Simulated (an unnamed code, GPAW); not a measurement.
## A script for YSb (GLLB-SC)

These are simulated results from GPAW 26.7.0, not measurements. The cell was built from a prototype and was relaxed with r2SCAN in plane waves (unnamed code). Not every such cell is a known phase. All runs are without spin polarisation.

It is cubic, F-43m (No. 216); a = 6.937 Å in the conventional setting, 41.72 Å³ an atom. Y is surrounded by 4 Sb at 3.00 Å; Sb is surrounded by 4 Y at 3.00 Å.

GLLB-SC is a model potential. Its fundamental gap is the Kohn-Sham gap plus a derivative discontinuity, which the script evaluates at the band edges among the listed k points. Its total energy isn't variational and serves nothing here.

Input script:

```python
import json
from ase import Atoms
from gpaw import GPAW, PW, FermiDirac

atoms = Atoms(['Y', 'Sb'],
              cell=[[0.0, 3.46825967, 3.46825967], [3.46825967, 0.0, 3.46825967], [3.46825967, 3.46825967, 0.0]],
              scaled_positions=[[0.0, 0.0, 0.0], [0.25, 0.25, 0.25]],
              pbc=True)
calc = GPAW(mode=PW(400), xc='GLLBSC', kpts={'size': (4, 4, 4), 'gamma': True},
            occupations=FermiDirac(0.02), maxiter=100, legacy_gpaw=True, txt='gpaw.txt')
atoms.calc = calc
res = {'energy': atoms.get_potential_energy(force_consistent=True)}
res['electrons'] = calc.get_number_of_electrons()
res['k'] = calc.get_ibz_k_points().tolist()
res['levels'] = [calc.get_eigenvalues(kpt=i).tolist() for i in range(len(res['k']))]
points = [[0.0, 0.0, 0.0], [-0.5, -0.5, 0.0], [-0.375, -0.375, 0.25], [-0.375, 0.0, 0.375], [0.0, 0.0, 0.5], [-0.5, -0.25, 0.25], [0.0, 0.5, 0.5]]
bands = calc.fixed_density(kpts=points, symmetry='off', nbands=round(res['electrons']) // 2 + 6, convergence={'bands': -2}, txt='bands.txt')
res['points'] = [bands.get_eigenvalues(kpt=i).tolist() for i in range(len(points))]
homo, lumo = bands.get_homo_lumo()
potential = calc.hamiltonian.xc.response.calculate_discontinuity_potential(homo, lumo)
res['discontinuity'] = bands.hamiltonian.xc.response.calculate_discontinuity(potential)
json.dump(res, open('results.json', 'w'))
print('free energy (eV):', round(res['energy'], 5))
```

Command: `python run.py`.

The log gpaw.txt, trimmed of paths, versions and times, then the last line on the terminal. An iter line gives the energy in eV and the logarithms of the changes of orbitals (plane waves alone) and density (c: converged):

```
___ ___ ___ _ _ _
 |   |   |_  | | | |

 | | | | | . | | | |

 |__ |  _|___|_____|  26.7.0
 |___|_|

Input parameters:
  kpts: {gamma: True,
         size: (4, 4, 4)}
  maxiter: 100
  mode: {ecut: 400.0,
         name: pw}
  occupations: {fixmagmom: False,
                name: fermi-dirac,
                width: 0.02}
  xc: GLLBSC

System changes: positions, numbers, cell, pbc, initial_charges, initial_magmoms

Initialize ...

species:
  Y:
    name:    Yttrium
    Z:       39.0
    valence: 11
    core:    28
    charge:  0.0  # [|e|]
    compensation charges:
      type: gauss
      rc: 0.40  # [Å]
      lmax: 2
    cutoffs:
      filter: 2.39  # [Å]
      core: 1.70  # [Å]
    projectors
    | kind |    occ | energy [eV] | rcut [Å] |

    |------|--------|-------------|----------|

    |   4s |  2.000 |     -47.003 |    1.328 |

    |   5s |  2.000 |      -4.028 |    1.328 |

    |   4p |  6.000 |     -27.024 |    1.318 |

    |   5p |  0.000 |      -1.279 |    1.318 |

    |   4d |  1.000 |      -2.018 |    1.286 |

    |    d |        |      25.193 |    1.286 |

    Using partial waves for Y as LCAO basis

  Sb:
    name:    Antimony
    Z:       51.0
    valence: 15
    core:    36
    charge:  0.0  # [|e|]
    compensation charges:
      type: gauss
      rc: 0.36  # [Å]
      lmax: 2
    cutoffs:
      filter: 2.23  # [Å]
      core: 2.23  # [Å]
    projectors
    | kind |    occ | energy [eV] | rcut [Å] |

    |------|--------|-------------|----------|

    |   5s |  2.000 |     -14.453 |    1.154 |

    |   5p |  3.000 |      -6.823 |    1.233 |

    |   4d | 10.000 |     -35.067 |    1.196 |

    |    s |        |      12.758 |    1.154 |

    |    p |        |      20.389 |    1.233 |

    |    d |        |      -7.855 |    1.196 |

    Using partial waves for Sb as LCAO basis

Reference energy: -268241.507316  # eV

Spin-paired calculation

Convergence criteria:
 Maximum [total energy] change in last 3 cyles: 0.0005 eV / valence electron
 Maximum integral of absolute [dens]ity change: 0.0001 electrons / valence electron
 Maximum integral of absolute [eigenst]ate change: 4e-08 eV^2 / valence electron
 Maximum number of scf [iter]ations: 100
 (Square brackets indicate name in SCF output, whereas a 'c' in
 the SCF output indicates the quantity has converged.)

Symmetries present (total): 24

  ( 1  0  0)  ( 1  0  0)  ( 1  0 -1)  ( 1  0 -1)  ( 1 -1  0)  ( 1 -1  0)
  ( 0  1  0)  ( 0  0  1)  ( 0  1 -1)  ( 0  0 -1)  ( 0 -1  1)  ( 0 -1  0)
  ( 0  0  1)  ( 0  1  0)  ( 0  0 -1)  ( 0  1 -1)  ( 0 -1  0)  ( 0 -1  1)

  ( 0  1  0)  ( 0  1  0)  ( 0  1 -1)  ( 0  1 -1)  ( 0  0  1)  ( 0  0  1)
  ( 1  0  0)  ( 0  0  1)  ( 1  0 -1)  ( 0  0 -1)  ( 1  0  0)  ( 0  1  0)
  ( 0  0  1)  ( 1  0  0)  ( 0  0 -1)  ( 1  0 -1)  ( 0  1  0)  ( 1  0  0)

  ( 0  0 -1)  ( 0  0 -1)  ( 0 -1  1)  ( 0 -1  1)  ( 0 -1  0)  ( 0 -1  0)
  ( 1  0 -1)  ( 0  1 -1)  ( 1 -1  0)  ( 0 -1  0)  ( 1 -1  0)  ( 0 -1  1)
  ( 0  1 -1)  ( 1  0 -1)  ( 0 -1  0)  ( 1 -1  0)  ( 0 -1  1)  ( 1 -1  0)

  (-1  1  0)  (-1  1  0)  (-1  0  1)  (-1  0  1)  (-1  0  0)  (-1  0  0)
  (-1  0  1)  (-1  0  0)  (-1  1  0)  (-1  0  0)  (-1  1  0)  (-1  0  1)
  (-1  0  0)  (-1  0  1)  (-1  0  0)  (-1  1  0)  (-1  0  1)  (-1  1  0)

64 k-points: 4 x 4 x 4 Monkhorst-Pack grid + [1/8,1/8,1/8]
8 k-points in the irreducible part of the Brillouin zone
       k-points in crystal coordinates                weights
   0:     0.00000000    0.00000000    0.00000000          1/64
   1:     0.25000000    0.25000000    0.00000000          6/64
   2:     0.25000000    0.25000000    0.25000000          8/64
   3:     0.50000000    0.25000000   -0.25000000          6/64
   4:     0.50000000    0.25000000    0.25000000         12/64
   5:     0.50000000    0.50000000    0.00000000          3/64
   6:     0.50000000    0.50000000    0.25000000         24/64
   7:     0.50000000    0.50000000    0.50000000          4/64

Wave functions: Plane wave expansion
  Cutoff energy: 400.000 eV
  Number of coefficients (min, max): 1459, 1540
  Pulay-stress correction: 0.000000 eV/Ang^3 (de/decut=0.000000)
  Using FFTW library
  ScaLapack parameters: grid=1x1, blocksize=None
  Wavefunction extrapolation:
    Improved wavefunction reuse through dual PAW basis

Occupation numbers: Fermi-Dirac:
  width: 0.0200  # eV

Eigensolver
   Davidson(niter=2)

Densities:
  Coarse grid: 24*24*24 grid
  Fine grid: 48*48*48 grid
  Total Charge: 0.000000

Density mixing:
  Method: separate
  Backend: msr1
  Linear mixing parameter: 0.05
  old densities: 10
  Width of damping distribution: 1.1
  Damping of long wavelength oscillations: 20

Hamiltonian:
  XC and Coulomb potentials evaluated on a 48*48*48 grid
  Using the GLLBSC Exchange-Correlation functional
  External potential:
    NoExternalPotential

XC parameters: GLLBSC functional being used consists of
  -----------------------------------------------------------------------
  | Weight | Module     | Description                                   |

  -----------------------------------------------------------------------
  |  1.000 | SCREENING  | GGA_X_PBE_SOL with 2 nearest neighbor stencil |

  |  1.000 | RESPONSE   | eps=0.0500 eV                                 |

  |  1.000 | XC         | GGA_C_PBE_SOL with 2 nearest neighbor stencil |

  -----------------------------------------------------------------------

Total number of cores used: 1

Number of atoms: 2
Number of atomic orbitals: 22
Number of bands in calculation: 20
Number of valence electrons: 26
Bands to converge: occupied

... initialized

Initializing position-dependent things.

Density initialized from atomic densities
Creating initial wave functions:
  20 bands from LCAO basis set
Positions:
   0 Y      0.000000    0.000000    0.000000    ( 0.0000,  0.0000,  0.0000)
   1 Sb     1.734130    1.734130    1.734130    ( 0.0000,  0.0000,  0.0000)

Unit cell:
           periodic     x           y           z      points  spacing
  1. axis:    yes    0.000000    3.468260    3.468260    24     0.1669
  2. axis:    yes    3.468260    0.000000    3.468260    24     0.1669
  3. axis:    yes    3.468260    3.468260    0.000000    24     0.1669

  Lengths:   4.904860   4.904860   4.904860
  Angles:   60.000000  60.000000  60.000000

Effective grid spacing dv^(1/3) = 0.1821

iter:   1   -13.324020
iter:   2   -13.510924   -1.00  -1.07
iter:   3   -11.458175   -0.78  -1.06
iter:   4   -11.201065   -2.14  -1.53
iter:   5   -11.048228   -1.96  -1.64
iter:   6   -10.867441   -2.76  -1.95
iter:   7   -10.878925   -4.19  -2.92
iter:   8   -10.875937c  -5.15  -3.31
iter:   9   -10.881356c  -5.48  -3.66
iter:  10   -10.880102c  -6.17  -3.66
iter:  11   -10.879372c  -6.93  -4.22c
iter:  12   -10.879516c  -8.22c -4.63c

Converged after 12 iterations.

Energy contributions relative to reference atoms: (reference = -268241.507316)

Kinetic:         +5.812105
Potential:       -6.038812
External:        +0.000000
XC:             -10.539593
Entropy (-ST):   -0.000000
Local:           -0.113215
SIC:             +0.000000
--------------------------
Free energy:    -10.879516
Extrapolated:   -10.879516

GLLBSC response reference energy: 1.69087 eV (from HOMO)

Showing only first 2 kpts
 Kpt  Band  Eigenvalues  Occupancy
  0    11      1.31968    2.00000
  0    12      1.31968    2.00000
  0    13      4.80305    0.00000
  0    14      5.16245    0.00000

  1    11      1.47104    2.00000
  1    12      1.47105    2.00000
  1    13      4.14787    0.00000
  1    14      5.49979    0.00000

Fermi level: 2.31267

Gap: 1.782 eV
Transition (v -> c):
  (s=0, k=5, n=12, [0.50, 0.50, 0.00]) -> (s=0, k=5, n=13, [0.50, 0.50, 0.00])
No difference between direct/indirect transitions

free energy (eV): -10.87952
```

The gap in the log is over the mesh alone; results.json adds the listed points. GLLB-SC gives a gap of 2.95 eV (1.782 eV Kohn-Sham over the listed points plus 1.170 eV discontinuity). On the same cell, plane-wave PBE (unnamed code, 6×6×6 k points and the special points) gives a gap of 1.46 eV and r2SCAN a gap of 1.75 eV; on shared hosts these took about 3.5 and 7.4 core-seconds on the 2-atom cell. Spin-orbit coupling, left out in all these runs, can cut or reorder the gap by tenths of an eV, up to about 1 eV with Pb or Bi.

Spin-orbit coupling is left out, which matters wherever the heavy atoms make up the band edges.
